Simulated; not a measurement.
## ZrO$_{2}$, a strained cell with displaced atoms

```yaml
crystal:
  lattice:
    - [3.69383, 0.02002, -0.02575]
    - [0.02002, 3.69480, 0.01334]
    - [-0.03715, 0.01925, 5.24927]
  atoms:
    - { symbol: O, position: [0.00599, 0.50812, 0.04631] }
    - { symbol: O, position: [0.00786, 0.49931, 0.55035] }
    - { symbol: O, position: [0.50631, 0.00308, 0.45567] }
    - { symbol: O, position: [0.50060, 0.00131, 0.94935] }
    - { symbol: Zr, position: [0.99890, 0.00172, 0.99682] }
    - { symbol: Zr, position: [0.49269, 0.50311, 0.50441] }
```

Method: PBE, no spin polarisation; PAW, plane waves to 420 eV, 5×5×4 (shifted by 0, 0.5, 0 steps) mesh, fermi-dirac occupations (width 0.1 eV), atoms fixed.

Problem. What is the band gap?

Solution. The gap on the k mesh is 2.96 eV; the mesh may miss the band edges, so the true gap of this level can be smaller.

Problem. What is the character of the valence top and the conduction bottom?

Solution. Within 0.7 eV of the edges, the states project mainly on O p (90 %) below the gap and on Zr d (46 %), Zr s (32 %) and O p (18 %) above it.

Problem. Describe some of the short contacts.

Solution. O–Zr at 1.81 Å: least valence density 1.31 e/Å³ and ELF 0.32 there. Both are smooth PAW fields, read partly inside the augmentation spheres.

Problem. Is it stable against the elements?

Solution. -2.21 eV an atom against the elements' usual phases (free molecules for gases, crystals otherwise, with no correction for O₂ or N₂), so it is bound against them; other compounds may still compete. Relaxing would lower it.

Problem. What does the stress say?

Solution. The pressure is 59.1 GPa (compression positive), so with the atoms held at these fractions the cell would first expand; the forces are large, so a full relaxation may end otherwise. The principal stresses 15.9, 78.5, 82.8 GPa differ, so its shape would change too.

Problem. Where is the largest force?

Solution. The largest is on O2: 3.94 eV/Å, components (-1.84, -0.10, 3.48). It makes 126° with the line to a nearest neighbour, Zr6 at 1.81 Å.

Origin: a strained cell with displaced atoms, so it need not be a known compound. Caveats: an odd or shifted mesh can miss the band edges, so this level's true gap may be smaller; atoms or cell far from equilibrium.

Time and hardware: the run behind this (6 atoms in its input) took 13 s of wall time on 2 threads (processor not recorded). The program was a development build.
